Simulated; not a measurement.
This is a relaxation of cell and atoms with a PAW code on ScB₃N₄, ordered on the wurtzite lattice (Cm) with 8 atoms a cell; the level of theory is PBE. The starting cell was estimated from covalent radii.

```yaml
crystal:
  lattice:
    - [5.0097572779, -1.3551393754, 0.0]
    - [5.0097572779, 1.3551393754, 0.0]
    - [-2.1993912577, 0.0, 4.1472292938]
  atoms:
    - { symbol: B, position: [0.0, 0.0, 0.3333333333] }
    - { symbol: B, position: [0.25, 0.25, 0.9166666667] }
    - { symbol: "N", position: [0.8125, 0.8125, 0.1458333333] }
    - { symbol: "N", position: [0.0625, 0.0625, 0.7291666667] }
    - { symbol: B, position: [0.5, 0.5, 0.8333333333] }
    - { symbol: Sc, position: [0.75, 0.75, 0.4166666667] }
    - { symbol: "N", position: [0.3125, 0.3125, 0.6458333333] }
    - { symbol: "N", position: [0.5625, 0.5625, 0.2291666667] }
kpoints:
  mp_grid: { grid: [8, 8, 6] }
hamiltonian:
  xc: pbe
scf:
  occupations: { method: fermi_dirac, width: 0.02 }
relax:
  f_tol: 0.005
  cell: {}
output:
  write_density: true
  write_potential: true
  elf: true
  volumetric_format: npy
```

Of the 28 recorded frames of the trajectory, 18 are shown, each with fractional positions and then forces in eV/Å along x, y and z. Some frames, the last among them, repeat a geometry solved again on a basis re-selected at its cell; pressure is positive in compression.

Step 1: energy 0.0 meV/atom from step 1, largest force component 17.087 eV/Å, pressure +67.35 GPa; a = 5.190 Å, b = 5.190 Å, c = 4.694 Å, α = 116.89°, β = 116.89°, γ = 30.27°
```
B  0.0000 0.0000 0.3333    -0.161   0.000  -1.026
B  0.2500 0.2500 0.9167     1.041   0.000   0.028
N  0.8125 0.8125 0.1458    11.206   0.000 -10.429
N  0.0625 0.0625 0.7292     0.055   0.000  -0.057
B  0.5000 0.5000 0.8333    -1.031   0.000   0.286
Sc 0.7500 0.7500 0.4167     0.226   0.000   1.304
N  0.3125 0.3125 0.6458     2.411   0.000  17.087
N  0.5625 0.5625 0.2292   -13.748   0.000  -7.192
```

Step 2: energy -698.6 meV/atom from step 1, largest force component 6.288 eV/Å, pressure +23.35 GPa; a = 5.264 Å, b = 5.264 Å, c = 4.722 Å, α = 117.20°, β = 117.20°, γ = 31.11°
```
B  0.9953 0.9953 0.3239    -0.660   0.000  -1.294
B  0.2512 0.2512 0.9175     1.441   0.000  -0.324
N  0.8146 0.8146 0.1174     3.272   0.000  -2.896
N  0.0622 0.0622 0.7275     0.446   0.000   0.131
B  0.5049 0.5049 0.8370    -2.333   0.000   0.537
Sc 0.7511 0.7511 0.4226    -0.126   0.000  -0.427
N  0.3258 0.3258 0.6862     1.547   0.000   6.288
N  0.5449 0.5449 0.2179    -3.587   0.000  -2.015
```

Step 3: energy -864.9 meV/atom from step 1, largest force component 1.399 eV/Å, pressure +4.10 GPa; a = 5.370 Å, b = 5.370 Å, c = 4.905 Å, α = 116.46°, β = 116.46°, γ = 29.73°
```
B  0.9878 0.9878 0.3170     0.395   0.000  -1.272
B  0.2541 0.2541 0.9087     0.741   0.000   0.553
N  0.8162 0.8162 0.1056     0.144   0.000  -0.464
N  0.0643 0.0643 0.7248    -0.560   0.000   0.703
B  0.5026 0.5026 0.8500    -0.559   0.000  -0.189
Sc 0.7507 0.7507 0.4186    -0.277   0.000  -0.518
N  0.3357 0.3357 0.7113     0.728   0.000   1.399
N  0.5387 0.5387 0.2140    -0.611   0.000  -0.214
```

Step 4: energy -884.3 meV/atom from step 1, largest force component 0.759 eV/Å, pressure +1.02 GPa; a = 5.360 Å, b = 5.360 Å, c = 4.935 Å, α = 115.86°, β = 115.86°, γ = 29.93°
```
B  0.9858 0.9858 0.3042     0.040   0.000  -0.759
B  0.2577 0.2577 0.9148     0.181   0.000   0.022
N  0.8159 0.8159 0.1038     0.013   0.000   0.109
N  0.0637 0.0637 0.7296    -0.189   0.000   0.590
B  0.5012 0.5012 0.8501     0.337   0.000  -0.174
Sc 0.7502 0.7502 0.4201    -0.163   0.000   0.165
N  0.3391 0.3391 0.7188    -0.163   0.000  -0.146
N  0.5364 0.5364 0.2085    -0.056   0.000   0.192
```

Step 5: energy -895.6 meV/atom from step 1, largest force component 0.718 eV/Å, pressure -0.96 GPa; a = 5.341 Å, b = 5.341 Å, c = 4.969 Å, α = 114.81°, β = 114.81°, γ = 30.00°
```
B  0.9829 0.9829 0.2905    -0.013   0.000  -0.718
B  0.2596 0.2596 0.9193    -0.128   0.000  -0.212
N  0.8155 0.8155 0.1050     0.078   0.000   0.296
N  0.0655 0.0655 0.7379    -0.097   0.000   0.560
B  0.5022 0.5022 0.8486     0.450   0.000  -0.129
Sc 0.7491 0.7491 0.4237    -0.173   0.000   0.385
N  0.3398 0.3398 0.7211    -0.131   0.000  -0.403
N  0.5354 0.5354 0.2038     0.014   0.000   0.221
```

Step 6: energy -941.8 meV/atom from step 1, largest force component 1.012 eV/Å, pressure +1.42 GPa; a = 5.233 Å, b = 5.233 Å, c = 5.083 Å, α = 112.45°, β = 112.45°, γ = 30.23°
```
B  0.9734 0.9734 0.2467     0.245   0.000  -1.012
B  0.2604 0.2604 0.9267    -0.965   0.000  -0.501
N  0.8141 0.8141 0.1094    -0.054   0.000   0.006
N  0.0729 0.0729 0.7682     0.746   0.000   0.652
B  0.5079 0.5079 0.8480     0.307   0.000  -0.158
Sc 0.7475 0.7475 0.4354    -0.314   0.000   0.619
N  0.3418 0.3418 0.7255    -0.238   0.000  -0.433
N  0.5321 0.5321 0.1901     0.273   0.000   0.826
```

Q: Estimate where the relaxation ends.

A: The middle of the trajectory is left out here.
Step 7: energy -994.7 meV/atom from step 1, largest force component 1.076 eV/Å, pressure +1.81 GPa; a = 5.141 Å, b = 5.141 Å, c = 5.214 Å, α = 110.37°, β = 110.37°, γ = 30.58°
```
B  0.9656 0.9656 0.2057     0.221   0.000  -0.518
B  0.2569 0.2569 0.9298    -1.076   0.000  -0.197
N  0.8101 0.8101 0.1102     0.045   0.000  -0.131
N  0.0823 0.0823 0.7950     0.841   0.000  -0.086
B  0.5136 0.5136 0.8490    -0.056   0.000  -0.145
Sc 0.7474 0.7474 0.4484    -0.420   0.000   0.472
N  0.3427 0.3427 0.7299     0.192   0.000  -0.372
N  0.5314 0.5314 0.1820     0.253   0.000   0.980
```

Step 8: energy -994.7 meV/atom from step 1, largest force component 1.847 eV/Å, pressure -0.56 GPa; a = 5.058 Å, b = 5.058 Å, c = 5.333 Å, α = 108.11°, β = 108.11°, γ = 31.02°
```
B  0.9595 0.9595 0.1739    -0.232   0.000   0.693
B  0.2485 0.2485 0.9290     1.621   0.000   1.557
N  0.8039 0.8039 0.1075     0.506   0.000  -0.195
N  0.0926 0.0926 0.8060    -1.847   0.000  -1.421
B  0.5186 0.5186 0.8476    -0.462   0.000  -0.161
Sc 0.7476 0.7476 0.4646    -0.382   0.000  -0.165
N  0.3458 0.3458 0.7335     0.852   0.000  -0.146
N  0.5334 0.5334 0.1878    -0.056   0.000  -0.161
```

Step 9: energy -1028.6 meV/atom from step 1, largest force component 1.148 eV/Å, pressure +3.63 GPa; a = 5.044 Å, b = 5.044 Å, c = 5.175 Å, α = 106.09°, β = 106.09°, γ = 30.56°
```
B  0.9593 0.9593 0.1824    -0.521   0.000   0.341
B  0.2531 0.2531 0.9313     0.525   0.000   1.148
N  0.8036 0.8036 0.1089     0.097   0.000   0.075
N  0.0927 0.0927 0.7926     0.192   0.000  -0.640
B  0.5185 0.5185 0.8391    -0.320   0.000  -0.148
Sc 0.7390 0.7390 0.4739    -0.514   0.000  -0.057
N  0.3524 0.3524 0.7312     0.495   0.000  -0.500
N  0.5314 0.5314 0.1906     0.047   0.000  -0.218
```

Step 20 (rejected): energy -1112.9 meV/atom from step 1, largest force component 0.667 eV/Å, pressure -1.51 GPa; a = 4.980 Å, b = 4.980 Å, c = 5.075 Å, α = 99.45°, β = 99.45°, γ = 31.27°
```
B  0.9501 0.9501 0.1806     0.667   0.000   0.656
B  0.2621 0.2621 0.9427    -0.127   0.000  -0.221
N  0.7993 0.7993 0.1120    -0.146   0.000  -0.192
N  0.1053 0.1053 0.7819     0.080   0.000  -0.086
B  0.5196 0.5196 0.8326     0.358   0.000   0.047
Sc 0.7260 0.7260 0.4971    -0.485   0.000   0.280
N  0.3627 0.3627 0.7172    -0.225   0.000  -0.131
N  0.5250 0.5250 0.1860    -0.122   0.000  -0.353
```

Step 21: energy -1119.5 meV/atom from step 1, largest force component 0.052 eV/Å, pressure -0.02 GPa; a = 4.997 Å, b = 4.997 Å, c = 5.043 Å, α = 100.60°, β = 100.60°, γ = 31.04°
```
B  0.9532 0.9532 0.1855    -0.052   0.000  -0.015
B  0.2624 0.2624 0.9438     0.007   0.000  -0.020
N  0.8008 0.8008 0.1153     0.034   0.000   0.011
N  0.1046 0.1046 0.7782    -0.002   0.000   0.006
B  0.5200 0.5200 0.8327    -0.004   0.000  -0.009
Sc 0.7219 0.7219 0.5005     0.003   0.000   0.020
N  0.3610 0.3610 0.7156     0.000   0.000   0.007
N  0.5261 0.5261 0.1784     0.013   0.000   0.000
```

Step 22: energy -1119.5 meV/atom from step 1, largest force component 0.017 eV/Å, pressure +0.05 GPa; a = 4.998 Å, b = 4.998 Å, c = 5.039 Å, α = 100.56°, β = 100.56°, γ = 31.04°
```
B  0.9530 0.9530 0.1855     0.011   0.000   0.008
B  0.2625 0.2625 0.9436     0.013   0.000   0.008
N  0.8008 0.8008 0.1154    -0.002   0.000  -0.015
N  0.1047 0.1047 0.7780    -0.017   0.000   0.010
B  0.5200 0.5200 0.8327    -0.006   0.000   0.004
Sc 0.7219 0.7219 0.5009     0.007   0.000  -0.013
N  0.3611 0.3611 0.7155    -0.004   0.000   0.004
N  0.5260 0.5260 0.1784    -0.003   0.000  -0.007
```

Step 23: energy -1119.5 meV/atom from step 1, largest force component 0.023 eV/Å, pressure +0.01 GPa; a = 4.997 Å, b = 4.997 Å, c = 5.042 Å, α = 100.60°, β = 100.60°, γ = 31.04°
```
B  0.9530 0.9530 0.1856     0.001   0.000  -0.009
B  0.2625 0.2625 0.9435    -0.023   0.000   0.004
N  0.8008 0.8008 0.1151     0.007   0.000   0.013
N  0.1045 0.1045 0.7784     0.022   0.000  -0.017
B  0.5200 0.5200 0.8329     0.008   0.000   0.002
Sc 0.7220 0.7220 0.5006    -0.013   0.000  -0.001
N  0.3610 0.3610 0.7156    -0.001   0.000  -0.008
N  0.5261 0.5261 0.1783     0.000   0.000   0.016
```

Step 24: energy -1119.5 meV/atom from step 1, largest force component 0.003 eV/Å, pressure -0.01 GPa; a = 4.998 Å, b = 4.998 Å, c = 5.042 Å, α = 100.59°, β = 100.59°, γ = 31.04°
```
B  0.9530 0.9530 0.1855    -0.001   0.000   0.000
B  0.2625 0.2625 0.9436    -0.001   0.000   0.000
N  0.8008 0.8008 0.1153     0.000   0.000  -0.001
N  0.1046 0.1046 0.7782    -0.001   0.000   0.001
B  0.5200 0.5200 0.8328    -0.003   0.000  -0.002
Sc 0.7219 0.7219 0.5007     0.000   0.000   0.001
N  0.3610 0.3610 0.7156     0.002   0.000   0.002
N  0.5261 0.5261 0.1784     0.002   0.000   0.000
```

Step 25: energy -1120.5 meV/atom from step 1, largest force component 0.002 eV/Å, pressure +0.04 GPa; a = 4.998 Å, b = 4.998 Å, c = 5.042 Å, α = 100.59°, β = 100.59°, γ = 31.04°
```
B  0.9530 0.9530 0.1855     0.000   0.000  -0.001
B  0.2625 0.2625 0.9436     0.000   0.000   0.000
N  0.8008 0.8008 0.1153     0.000   0.000  -0.001
N  0.1046 0.1046 0.7782    -0.002   0.000   0.000
B  0.5200 0.5200 0.8328    -0.002   0.000  -0.001
Sc 0.7219 0.7219 0.5007     0.000   0.000   0.001
N  0.3610 0.3610 0.7156     0.002   0.000   0.002
N  0.5261 0.5261 0.1784     0.002   0.000   0.000
```

Step 26: energy -1120.5 meV/atom from step 1, largest force component 0.003 eV/Å, pressure -0.03 GPa; a = 4.997 Å, b = 4.997 Å, c = 5.044 Å, α = 100.53°, β = 100.53°, γ = 31.04°
```
B  0.9530 0.9530 0.1854     0.001   0.000  -0.001
B  0.2625 0.2625 0.9436     0.001   0.000  -0.003
N  0.8008 0.8008 0.1152     0.002   0.000   0.001
N  0.1047 0.1047 0.7782     0.000   0.000   0.001
B  0.5200 0.5200 0.8327     0.000   0.000   0.001
Sc 0.7220 0.7220 0.5007    -0.002   0.000  -0.001
N  0.3611 0.3611 0.7157    -0.001   0.000   0.000
N  0.5261 0.5261 0.1784    -0.001   0.000   0.003
```

Step 27: energy -1120.5 meV/atom from step 1, largest force component 0.001 eV/Å, pressure +0.01 GPa; a = 4.996 Å, b = 4.996 Å, c = 5.044 Å, α = 100.52°, β = 100.52°, γ = 31.05°
```
B  0.9530 0.9530 0.1855     0.000   0.000   0.000
B  0.2625 0.2625 0.9436     0.001   0.000  -0.001
N  0.8008 0.8008 0.1151     0.000   0.000   0.000
N  0.1047 0.1047 0.7782    -0.001   0.000   0.000
B  0.5200 0.5200 0.8328     0.000   0.000  -0.001
Sc 0.7220 0.7220 0.5007    -0.001   0.000   0.000
N  0.3611 0.3611 0.7157     0.000   0.000   0.001
N  0.5261 0.5261 0.1784     0.001   0.000   0.001
```

Step 28: energy -1120.5 meV/atom from step 1, largest force component 0.001 eV/Å, pressure +0.01 GPa; a = 4.996 Å, b = 4.996 Å, c = 5.044 Å, α = 100.52°, β = 100.52°, γ = 31.05°
```
B  0.9530 0.9530 0.1855     0.001   0.000   0.000
B  0.2625 0.2625 0.9436     0.001   0.000  -0.001
N  0.8008 0.8008 0.1151     0.000   0.000   0.000
N  0.1047 0.1047 0.7782    -0.001   0.000   0.000
B  0.5200 0.5200 0.8328     0.000   0.000  -0.001
Sc 0.7220 0.7220 0.5007    -0.001   0.000   0.000
N  0.3611 0.3611 0.7157     0.000   0.000   0.001
N  0.5261 0.5261 0.1784     0.001   0.000   0.001
```

The walk took 25 steps, besides SCFs solved again on a fresh basis, and changed the volume by +13.2 %. The last SCF, on a fresh basis, lies 1120 meV an atom below the first. At the end: it is monoclinic, Cm (No. 8); a = 9.628 Å, b = 2.674 Å, c = 5.044 Å, β = 100.9° in the conventional setting, 7.97 Å³ an atom. B has 3 N at 1.44–1.51 Å; B has 4 N at 1.59–1.62 Å; N has 3 B at 1.44–1.60 Å and 1 Sc at 2.22 Å; N has 3 B at 1.59–1.62 Å and 2 Sc at 2.37 Å; B has 4 N at 1.53–1.73 Å; Sc has 6 N at 2.05–2.37 Å; N has 2 B at 1.53–1.62 Å and 2 Sc at 2.05 Å; N has 3 B at 1.51–1.73 Å and 1 Sc at 2.24 Å.

Run as `dft run input.yaml --threads 4 --pin off --max-ram 6451MiB --backend cpu --events-out ev --progress --plain --runs-dir out`. It took 2.5 min on 4 threads of Arm Neoverse V1 (shared host); peak host memory 0.51 GiB.

Values at 0 K without nuclear motion; spin polarisation is off, and the phase may be a hypothetical one.
